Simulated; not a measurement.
# AlPO4 — ¹⁷O NMR of the central transition

Cell: a structure deposited in the COD, its atoms then relaxed with PBE in this cell.

Space group P3_121 (No. 152); a = 4.9410, c = 10.9500 Å, γ = 120.00°.

| site | Wyckoff | site symmetry | x | y | z |
| --- | --- | --- | --- | --- | --- |
| Al | 3a | .2. | 0.4624 | 0.0000 | 0.3333 |
| P | 3b | .2. | 0.4623 | 0.0000 | 0.8333 |
| O7 | 6c | 1 | 0.2646 | 0.4110 | 0.1196 |
| O13 | 6c | 1 | 0.2991 | 0.4130 | 0.6055 |

One atom of each set is listed.

The numbers come from a DFT calculation (r2SCAN, plane waves and PAW, scalar-relativistic, 500 eV cutoff, Γ-centred 5×5×2 k-points, Fermi–Dirac smearing 0.02 eV).

¹⁷O has I = 5/2 and Q = -25.58 mb (Pyykkö 2018); at 18.8 T its Larmor frequency is ν₀ = 108.6 MHz. Only the quadrupole interaction is simulated: positions count from each site's isotropic chemical shift, and J coupling is left out, as are shift anisotropy and dipolar coupling, which fast spinning averages.

Task: Give C_Q, η, the quadrupolar product P_Q = |C_Q|(1 + η²/3)^½, the second-order isotropic shift and the breadth of the pattern (fast magic-angle spinning) for each O site.

Result: 

| site | first shell | C_Q (MHz) | η | P_Q (MHz) | δ_QIS (ppm) | breadth (kHz) |
| --- | --- | --- | --- | --- | --- | --- |
| O7 | 1 P at 1.54 Å, 1 Al at 1.76 Å, angle 139° | -6.58 | 0.15 | 6.60 | -22.2 | 5.38 |
| O13 | 1 P at 1.54 Å, 1 Al at 1.75 Å, angle 140° | -6.62 | 0.21 | 6.67 | -22.6 | 5.56 |

δ_QIS = −(ν_Q²/30ν₀²)[I(I+1) − 3/4](1 + η²/3) × 10⁶ ppm with ν_Q = 3|C_Q|/[2I(2I−1)]; it falls as 1/B₀² in ppm, and the breadth as 1/B₀ in kHz.

At O7 and O13 V_zz points along the shorter of its two bonds, to P (within 9°) in each case.

The largest force is 0.4 eV/Å, so the atoms aren't at the calculated equilibrium and relaxing them would move these values. The database positions were far from equilibrium, so the relaxed structure may not be the compound's real one.

The run behind this (18 atoms in its input) took 81 s on one thread of Intel Xeon Platinum 8488C (Sapphire Rapids). The command was `dft run input.yaml --threads 1 --pin off --max-ram 2560MiB --backend cpu --events-out ev --progress --plain --runs-dir out`. The host was shared, and the program was a development build.
